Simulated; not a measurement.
Level of theory: DFT PBE, scalar-relativistic, plane waves, PAW. All cells share a 420 eV cutoff and Γ-centred k meshes spaced at most about 0.3 Å⁻¹ (about 0.25 or finer for metals, 2π included). No spin polarisation.

Each guess is relaxed in cell and atoms at zero pressure, on a coarse mesh first where it starts far from rest and then on a converged one. The steps can't lower the symmetry of the start, but it can rise. Energies are static (0 K, no zero-point motion).

Two unrelaxed guesses for ZrGa₂S₂:

A.

```xyz
5
Lattice="5.1461 0.0000 0.0000 -2.5730 4.4566 0.0000 0.0000 0.0000 4.7695" Properties=species:S:1:pos:R:3 pbc="T T T"
Zr    0.0000    0.0000    0.0000
Ga    0.0000    2.9711    2.3847
Ga    2.5731    1.4855    2.3847
S     0.0000    2.9711    0.0000
S     2.5731    1.4855    0.0000
```

B.

```xyz
5
Lattice="4.4283 0.0000 0.0000 0.0000 4.4283 0.0000 0.0000 0.0000 6.3355" Properties=species:S:1:pos:R:3 pbc="T T T"
Zr    2.2142    2.2142    4.1525
Ga    2.2142    0.0000    5.1479
Ga    0.0000    2.2142    5.1479
S     2.2142    0.0000    2.5564
S     0.0000    2.2142    2.5564
```

Question: Do they relax into the same structure? If not, which is lower?

Answer: No. B ends lower, by 173 meV/atom. A: P6/mmm at 21.9 Å³/atom → P6/mmm at 19.7 Å³/atom; B: P4mm at 24.8 Å³/atom → P4mm at 22.5 Å³/atom. Counting S atoms around Ga and Zr (those within 1.25 times the shortest such distance or 1.15 times the sum of covalent radii), the end of A has Zr 6, Ga 2 and the end of B has Zr 4, Ga 1. End of A. Conventional cell: a = 4.675 Å, c = 5.214 Å. Zr is surrounded by 6 S at 2.70 Å; around Ga lie 2 S at 2.61 Å and 3 Ga at 2.70 Å; S has 2 Ga at 2.61 Å, 3 S at 2.70 Å and 3 Zr at 2.70 Å. End of B. Conventional cell: a = 4.555 Å, c = 5.429 Å. Zr is surrounded by 4 S at 2.52 Å and 4 Ga at 3.03 Å; Ga has 1 S at 2.35 Å and 2 Zr at 3.03 Å; S is surrounded by 1 Ga at 2.35 Å and 2 Zr at 2.52 Å.

Ends held by symmetry can be saddle points.
